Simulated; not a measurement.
**TiTe2 (1T monolayer): the band gap by level of theory**

All numbers come from a PAW code. These are computed values for a non-magnetic cell that may be hypothetical; none is a measurement.

The cell is TiTe2 (1T monolayer); cell and atoms were relaxed with r2SCAN. The sheet's in-plane cell has a = 3.788 Å, b = 3.788 Å (γ = 120.0°), and its outermost atoms lie 3.42 Å apart along the normal. Ti is surrounded by 6 Te at 2.78 Å; Te is surrounded by 3 Ti at 2.78 Å.

```
CELL_PARAMETERS angstrom
3.78809 0.00000 0.00000
-1.89404 3.28058 0.00000
0.00000 0.00000 31.03482
ATOMIC_POSITIONS crystal
Ti 0.00000 0.00000 0.29000
Te 0.33333 0.66667 0.34503
Te 0.66667 0.33333 0.23496
```
The sheet repeats along a and b alone.

Band edges at fixed r2SCAN geometry:

| level | k mesh | gap (eV) | kind | edges | least direct gap (eV) |
| --- | --- | --- | --- | --- | --- |
| LDA | 12×12×1 | none (overlap 0.46) | – | – | – |
| PBE | 12×12×1 | none (overlap 0.47) | – | – | – |
| PBE+SOC | 12×12×1 | none (overlap 0.47) | – | – | – |
| r2SCAN | 12×12×1 | none (overlap 0.43) | – | – | – |

All runs use a smearing of 0.02 eV.
Wave cutoffs: 420 eV, 500 eV (r2SCAN).

r2SCAN gives no gap: the lowest nominally empty band dips 0.43 eV below the top of the last filled one (its bottom at M, the top at Γ), so the cell is a metal or semimetal at this level. With PBE+SOC the bands overlap by 0.47 eV (counted from 1, band 44 peaks at Γ and band 45 bottoms out at M): no gap.

No level opens a gap, but no hybrid is among them, and semilocal functionals can close a real gap.

Only the levels marked +SOC include spin-orbit coupling.

Run times: 6 timed runs behind this (inputs of 3 atoms) took 5.3 to 18 s of wall time each (median 12 s), on 2 threads of AMD EPYC 7R13 (Zen 3), plus one NVIDIA H100 GPU for 3 of the runs. For example: LDA single point, 5.3 s on 2 threads; PBE band structure, 7.2 s on 2 threads; r2SCAN single point, 14 s on 2 threads; PBE relaxation, 18 s on one NVIDIA H100 GPU, with 2 threads. This isn't a like-for-like benchmark. The hosts were shared, so the times are rough. The program was a development build.
